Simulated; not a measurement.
Ga₂O₃ built on the corundum prototype, relaxed with r2SCAN in a PAW code: space group R-3c (No. 167), trigonal; a = 4.985 Å, c = 13.442 Å in the conventional setting, 9.64 Å³ an atom. Ga is surrounded by 6 O at 1.93–2.07 Å; O is surrounded by 4 Ga at 1.93–2.07 Å. The primitive cell holds 10 atoms in 96.41 Å³. No spin polarisation and no zero-point or thermal motion.

Computed values: HSE06 (4×4×4) gives a least gap of 4.62 eV and a least direct gap of 4.87 eV. PBEsol's static dielectric constant, on its own cell and averaged over directions, is 15.0.

Q: What is the density?

A: The cell holds 4 Ga, 6 O: M = 4×69.723 + 6×15.999 = 374.89 u in V = 96.41 Å³. ρ = 1.66054 × M/V = 1.66054 × 374.89/96.41 = 6.457 g/cm³, for the static r2SCAN lattice.

Q: At what wavelength does absorption set in by HSE06, excitons left aside?

A: λ = 1239.84 eV nm/E: 268 nm for the least gap, where it needs phonons and is weak, and 255 nm for direct transitions. That lies in the ultraviolet, so by this gap the crystal is transparent to visible light.

Q: As a gate dielectric 2.5 nm thick, what equivalent oxide thickness and capacitance would it have, with 3.9 for amorphous SiO₂?

A: EOT = t × 3.9/κ = 2.5 × 3.9/15.0 = 0.65 nm; C/A = ε₀κ/t = 8.854 × 15.0/2.5 = 53.1 fF/µm². This takes the ideal crystal's mean κ, without interface layers; the tensor is anisotropic (13.1, 13.1, 18.9), so an oriented film differs.

The meshes of the hybrids are coarse, so their gaps aren't converged to the digits shown.

Cost: 7 timed runs behind this needed 1.6 s to 1.8 min of wall time each (median 15 s), on 4 threads of Intel Xeon 6975P-C (Granite Rapids). Of these: PBE band structure (10 atoms), 2.5 s; PBEsol relaxation (10 atoms), 11 s; PBE relaxation (10 atoms), 15 s; r2SCAN relaxation (10 atoms), 16 s; HSE06 single point (10 atoms), 53 s; PBEsol phonon run, 1.8 min. This isn't a like-for-like benchmark. The hosts were shared, and the program was a development build.
